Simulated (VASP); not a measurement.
# CdI2 (R-3m) in VASP: single point with r2SCAN

Aim: the single point of CdI2 with r2SCAN.

Program: VASP 6.6.1. These are calculated values, not measurements. Logs are shortened: lines on timing, memory, paths and dates and some standing lists are left out, and cuts for length are marked.

## (1) The cell of the first run

Symmetry: R-3m, No. 166, trigonal system. The conventional cell has a = 4.251 Å, b = 4.251 Å, c = 19.438 Å, α = 90.00°, β = 90.00°, γ = 120.00°. Cd (site symmetry -3m) has 6 I at 2.97 Å as nearest neighbours. Around I (site symmetry 3m) lie 3 Cd at 2.97 Å.

The cell was built by a generator and needn't be a form met in nature.

## (2) Single point, r2SCAN (uniaxial_z strain -6.0%)

Input file POSCAR:

```
CdI2
1.0
    2.1252724251      1.2270266067      6.4793882750
   -2.1252724251      1.2270266067      6.4793882750
    0.0000000000     -2.4540532135      6.4793882750
Cd I
1 2
Direct
    0.0000000000      0.0000000000      0.0000000000
    0.2468262271      0.2468262271      0.2468262271
    0.7531737729      0.7531737729      0.7531737729
```

Input file INCAR.step1:

```
SYSTEM = CdI2
PREC     = Accurate       ! precision mode
ENCUT    = 520            ! plane-wave cutoff, eV
ISMEAR   = 0              ! smearing method
SIGMA    = 0.01           ! smearing width, eV
LREAL    = .False.        ! projectors in reciprocal space
LASPH    = .True.         ! aspherical terms in the spheres
NELM     = 100            ! most SCF steps
NBANDS   = 20             ! bands
GGA      = PE             ! functional
ALGO     = Normal         ! electronic algorithm
EDIFF    = 1E-4           ! SCF threshold, eV
LWAVE    = .True.         ! write WAVECAR
LCHARG   = .False.        ! write CHGCAR
```

Input file INCAR.step2:

```
SYSTEM = CdI2
PREC     = Accurate       ! precision mode
ENCUT    = 520            ! plane-wave cutoff, eV
EDIFF    = 1E-6           ! SCF threshold, eV
ISMEAR   = 0              ! smearing method
SIGMA    = 0.01           ! smearing width, eV
LREAL    = .False.        ! projectors in reciprocal space
LASPH    = .True.         ! aspherical terms in the spheres
NELM     = 100            ! most SCF steps
ALGO     = Normal         ! electronic algorithm
ISIF     = 2              ! what is computed and relaxed
LWAVE    = .False.        ! write WAVECAR
LCHARG   = .False.        ! write CHGCAR
METAGGA  = R2SCAN         ! meta-GGA
LMIXTAU  = .True.       
NBANDS   = 20             ! bands
ISTART   = 1
```

Input file KPOINTS:

```
Automatic mesh
0
Gamma
  8 8 8
  0 0 0
```

Potentials or basis: VASP PAW PBE potentials, release 64 (Cd, I).

The run is started by

```sh
> cat potpaw_PBE.64/Cd/POTCAR potpaw_PBE.64/I/POTCAR > POTCAR
> cp INCAR.step1 INCAR
> mpirun -np 1 vasp_std > vasp.out
> cp INCAR.step2 INCAR
> mpirun -np 1 vasp_std > vasp.out
```

OUTCAR:

```text
SYSTEM = CdI2
   PREC = Accurate
   ENCUT = 520
   EDIFF = 1E-6
   ISMEAR = 0
   LREAL = .False.
   LASPH = .True.
   NELM = 100
   ISIF = 2
   METAGGA = R2SCAN
   ISTART = 1

 ion  position               nearest neighbor table
   1  0.000  0.000  0.000-   3 2.97   3 2.97   2 2.97   2 2.97   3 2.97   2 2.97
   2  0.247  0.247  0.247-   1 2.97   1 2.97   1 2.97
   3  0.753  0.753  0.753-   1 2.97   1 2.97   1 2.97

  LATTYP: Found a trigonal (rhomboedric) cell.
 ALAT       =     6.9285532106
 COS(alpha) =     0.8118197257

  Lattice vectors:

 A1 = (   2.1252724251,   1.2270266067,   6.4793882750)
 A2 = (  -2.1252724251,   1.2270266067,   6.4793882750)
 A3 = (   0.0000000000,  -2.4540532135,   6.4793882750)

Analysis of symmetry for initial positions (statically):
=====================================================================
 Subroutine PRICEL returns:
 Original cell was already a primitive cell.

 Routine SETGRP: Setting up the symmetry group for a
 trigonal (rhombohedral) supercell.

 Subroutine GETGRP returns: Found 12 space group operations
 (whereof 12 operations were pure point group operations)
 out of a pool of 12 trial point group operations.

The static configuration has the point symmetry D_3d.

Analysis of symmetry for dynamics (positions and initial velocities):
=====================================================================
 Subroutine PRICEL returns:
 Original cell was already a primitive cell.

 Routine SETGRP: Setting up the symmetry group for a
 trigonal (rhombohedral) supercell.

 Subroutine GETGRP returns: Found 12 space group operations
 (whereof 12 operations were pure point group operations)
 out of a pool of 12 trial point group operations.

The dynamic configuration has the point symmetry D_3d.

 Subroutine INISYM returns: Found 12 space group operations
 (whereof 12 operations are pure point group operations),
 and found     1 'primitive' translations

----------------------------------------------------------------------------------------

                                     Primitive cell

  volume of cell :     101.3804

  direct lattice vectors                    reciprocal lattice vectors
     2.125272425  1.227026607  6.479388275     0.235263957  0.135829709  0.051445186
    -2.125272425  1.227026607  6.479388275    -0.235263957  0.135829709  0.051445186
     0.000000000 -2.454053213  6.479388275     0.000000000 -0.271659418  0.051445186

  length of vectors
     6.928553211  6.928553211  6.928553211     0.276487696  0.276487696  0.276487696

  position of ions in fractional coordinates (direct lattice)
     0.000000000  0.000000000  0.000000000
     0.246826227  0.246826227  0.246826227
     0.753173773  0.753173773  0.753173773

  ion indices of the primitive-cell ions
   primitive index   ion index
                 1           1
                 2           2
                 3           3

----------------------------------------------------------------------------------------

 KPOINTS: Automatic mesh

Automatic generation of k-mesh.
 Grid dimensions read from file:
 generate k-points for:    8    8    8

 Generating k-lattice:

  Cartesian coordinates                     Fractional coordinates (reciprocal lattice)
     0.029407995  0.016978714  0.006430648     0.125000000  0.000000000  0.000000000
    -0.029407995  0.016978714  0.006430648     0.000000000  0.125000000  0.000000000
     0.000000000 -0.033957427  0.006430648    -0.000000000 -0.000000000  0.125000000

  Length of vectors
     0.034560962  0.034560962  0.034560962

  Shift w.r.t. Gamma in fractional coordinates (k-lattice)
     0.000000000  0.000000000  0.000000000

 Subroutine IBZKPT returns following result:
 ===========================================

 Found     65 irreducible k-points:

 Following reciprocal coordinates:
            Coordinates               Weight
  0.000000  0.000000  0.000000      1.000000
  0.125000 -0.000000  0.000000      6.000000
  0.250000 -0.000000  0.000000      6.000000
  0.375000 -0.000000 -0.000000      6.000000
  0.500000 -0.000000  0.000000      3.000000
  0.125000  0.125000  0.000000      6.000000
[... 16 lines left out ...]
  0.250000  0.125000  0.125000      6.000000
  0.375000  0.125000  0.125000      6.000000
 [... further k-points ...]
   k-points           NKPTS =     65   k-points in BZ     NKDIM =     65   number of bands    NBANDS=     20
   number of dos      NEDOS =    301   number of ions     NIONS =      3
   total plane-waves  NPLWV = 157464
   dimension x,y,z NGX =    54 NGY =   54 NGZ =   54
   dimension x,y,z NGXF=   108 NGYF=  108 NGZF=  108
   ions per type =               1   2
   NGX,Y,Z   is equivalent  to a cutoff of  12.96, 12.96, 12.96 a.u.
   NGXF,Y,Z  is equivalent  to a cutoff of  25.91, 25.91, 25.91 a.u.
 SYSTEM =  CdI2
   PREC   = accura    normal or accurate (medium, high low for compatibility)
   ISTART =      1    job   : 0-new  1-cont  2-samecut
   ICHARG =      0    charge: 1-file 2-atom 10-const
   ISPIN  =      1    spin polarized calculation?
   LNONCOLLINEAR =      F non collinear calculations
   LSORBIT =      F    spin-orbit coupling
   LASPH  =      T    aspherical Exc in radial PAW
   ENCUT  =  520.0 eV  38.22 Ry    6.18 a.u.  12.88 12.88 12.88*2*pi/ulx,y,z
   NELM   =    100;   NELMIN=  2; NELMDL=  0     # of ELM steps
   EDIFF  = 0.1E-05   stopping-criterion for ELM
   LREAL  =      F    real-space projection
[... 7 lines left out ...]
   TEBEG  =    0.0;   TEEND  =   0.0 temperature during run
   PSTRESS=    0.0 pullay stress
   NELECT =      26.0000    total number of electrons
   NUPDOWN=      -1.0000    fix difference up-down
   EMIN   =  10.00;   EMAX   =-10.00  energy-range for DOS
   EFERMI =   0.00;   METHOD = LEGACY
   ISMEAR =     0;   SIGMA  =   0.01  broadening in eV -4-tet -1-fermi 0-gaus
   EFERMI_NEDOS =   21; number of points for ismear=-14 and -15
   IALGO  =     38    algorithm
   IMIX   =      4    mixing-type and parameters
     AMIX     =   0.40;   BMIX     =  1.00
     AMIX_MAG =   1.60;   BMIX_MAG =  1.00
  volume/ion in A,a.u.               =      33.79       228.05
  Fermi-wavevector in a.u.,A,eV,Ry     =   1.040115  1.965532 14.719314  1.081839
  Thomas-Fermi vector in A             =   2.174676
   LORBIT       =      0    0 simple, 1 ext, 2 COOP (PROOUT), +10 PAW based schemes
   METAGGA = R2SCAN    functional components
   LHFCALC =     F    Hartree Fock is set to
   AEXX    =    0.0000 exact exchange contribution
   IVDW    =     0    specifies the selected vdW correction
   LEPSILON=     F    determine dielectric tensor
   LRPA    =     F    only Hartree local field effects (RPA)
 non-spin polarized calculation
 Gauss-broadening in eV      SIGMA  =   0.01
  energy-cutoff  :      520.00
  volume of cell :      101.38
 maximum number of plane-waves:      2745
 NGX is ok and might be reduce to    54
   NGX = 25   NGY = 25   NGZ = 25

 number of electron      25.9999999 magnetization

 Free energy of the ion-electron system (eV)
  ---------------------------------------------------
  ext. energy  EPLUGINS =         0.00000000
  ---------------------------------------------------
  free energy    TOTEN  =       -71.27738955 eV

  energy without entropy =      -71.27738955  energy(sigma->0) =      -71.27738955

 E-fermi :   2.4701     XC(G=0):  -9.2937

 val. band max:        2.4233279170   @ k =  -0.1250   0.1250   0.0000
 cond. band min:       4.6334351672   @ k =   0.5000   0.5000   0.0000
 fundamental gap:      2.2101072502
 Fermi energy:         2.4700672931

 k-point     1 :       0.0000    0.0000    0.0000
  band No.  band energies     occupation
      1     -10.4247      2.00000
      2      -9.4745      2.00000
      3      -5.6867      2.00000
      4      -5.6867      2.00000
      5      -5.5546      2.00000
      6      -5.4624      2.00000
[... 12 lines left out ...]
     19      11.1725      0.00000
     20      11.4917      0.00000

 k-point     2 :       0.1250   -0.0000    0.0000
  band No.  band energies     occupation
      1     -10.3373      2.00000
      2      -9.4781      2.00000
      3      -5.6751      2.00000
      4      -5.6393      2.00000
      5      -5.5367      2.00000
      6      -5.4660      2.00000
[... 12 lines left out ...]
     19      11.4248      0.00000
     20      11.9757      0.00000

 k-point     3 :       0.2500   -0.0000    0.0000
  band No.  band energies     occupation
      1     -10.1083      2.00000
      2      -9.4878      2.00000
      3      -5.6553      2.00000
      4      -5.5615      2.00000
      5      -5.4838      2.00000
      6      -5.4506      2.00000
[... 12 lines left out ...]
     19      10.9757      0.00000
     20      12.0860      0.00000

 k-point     4 :       0.3750   -0.0000   -0.0000
  band No.  band energies     occupation
      1      -9.8418      2.00000
      2      -9.5063      2.00000
      3      -5.6481      2.00000
      4      -5.5505      2.00000
      5      -5.4659      2.00000
      6      -5.4167      2.00000
[... 12 lines left out ...]
     19      11.4852      0.00000
     20      12.4381      0.00000

 k-point     5 :       0.5000   -0.0000    0.0000
  band No.  band energies     occupation
      1      -9.7058      2.00000
      2      -9.5289      2.00000
      3      -5.6483      2.00000
      4      -5.5563      2.00000
      5      -5.4599      2.00000
      6      -5.4008      2.00000
[... 12 lines left out ...]
     19      11.7279      0.00000
     20      12.7270      0.00000
[... 353 lines left out ...]
      6      -5.4007      2.00000
[... 12 lines left out ...]
     19      11.9150      0.00000
     20      14.7194      0.00000

 k-point    22 :       0.1250    0.1250    0.1250
  band No.  band energies     occupation
      1     -10.3964      2.00000
      2      -9.5172      2.00000
      3      -5.6864      2.00000
      4      -5.6864      2.00000
      5      -5.5507      2.00000
      6      -5.4624      2.00000
[... 12 lines left out ...]
     19      11.2450      0.00000
     20      11.5416      0.00000

 k-point    23 :       0.2500    0.1250    0.1250
  band No.  band energies     occupation
      1     -10.2934      2.00000
      2      -9.5398      2.00000
      3      -5.6746      2.00000
      4      -5.6459      2.00000
      5      -5.5302      2.00000
      6      -5.4664      2.00000
[... 12 lines left out ...]
     19      11.6106      0.00000
     20      11.6440      0.00000

 k-point    24 :       0.3750    0.1250    0.1250
  band No.  band energies     occupation
      1     -10.0609      2.00000
      2      -9.5445      2.00000
      3      -5.6547      2.00000
      4      -5.5745      2.00000
      5      -5.4807      2.00000
      6      -5.4591      2.00000
[... 12 lines left out ...]
     19      10.6558      0.00000
     20      11.9870      0.00000

 [... further k-points ...]

------------------------ aborting loop because EDIFF is reached ----------------------------------------

  FORCE on cell =-STRESS in cart. coord.  units (eV):
  Direction    XX          YY          ZZ          XY          YZ          ZX
  --------------------------------------------------------------------------------------
  -------------------------------------------------------------------------------------
  Total        1.2069988      1.2069988      2.0140682      0.0000000     -0.0000000      0.0000000
  in kB       19.0749578     19.0749578     31.8295795      0.0000000     -0.0000000      0.0000000
  external PRESSURE =      23.3264984 kB  Pullay stress =       0.0000000 kB

 VOLUME and BASIS-vectors are now :
 -----------------------------------------------------------------------------
  energy-cutoff  :      520.00
  volume of cell :      101.38
      direct lattice vectors                 reciprocal lattice vectors
     2.125272425  1.227026607  6.479388275     0.235263957  0.135829709  0.051445186
    -2.125272425  1.227026607  6.479388275    -0.235263957  0.135829709  0.051445186
     0.000000000 -2.454053213  6.479388275     0.000000000 -0.271659418  0.051445186

 POSITION                                       TOTAL-FORCE (eV/Angst)
 -----------------------------------------------------------------------------------
      0.00000      0.00000      0.00000         0.000000      0.000000     -0.000000
      0.00000     -0.00000      4.79785         0.000000      0.000000     -0.015909
      0.00000     -0.00000     14.64032         0.000000     -0.000000      0.015909
 -----------------------------------------------------------------------------------
    total drift:                               -0.000000     -0.000000      0.000000

  FREE ENERGIE OF THE ION-ELECTRON SYSTEM (eV)
  ---------------------------------------------------
  free  energy   TOTEN  =       -71.2773895481 eV

  energy  without entropy=      -71.2773895481  energy(sigma->0) =      -71.27738955
```

Run time: 16 min. Hardware: 1 thread of Intel Xeon Platinum 8559C (Emerald Rapids), shared host; peak memory 0.49 GiB.

Results:

| Property | Result |
| --- | --- |
| Free energy | -71.2774 eV |
| Pressure | 2.3 GPa |
| Largest force | 0.016 eV/Å |
| Band gap on the k mesh | 2.21 eV, indirect (least direct gap 2.34 eV) |

Forces in eV/Å, atoms in the order of the input:
```
Cd   0.000  0.000  0.000
I    0.000  0.000 -0.016
I    0.000  0.000  0.016
```

Caveat: the PAW data sets were made with another functional, which shifts forces and pressure a little; spin-orbit coupling is left out, which moves the levels of the heavy elements. A k mesh can miss the band edges.
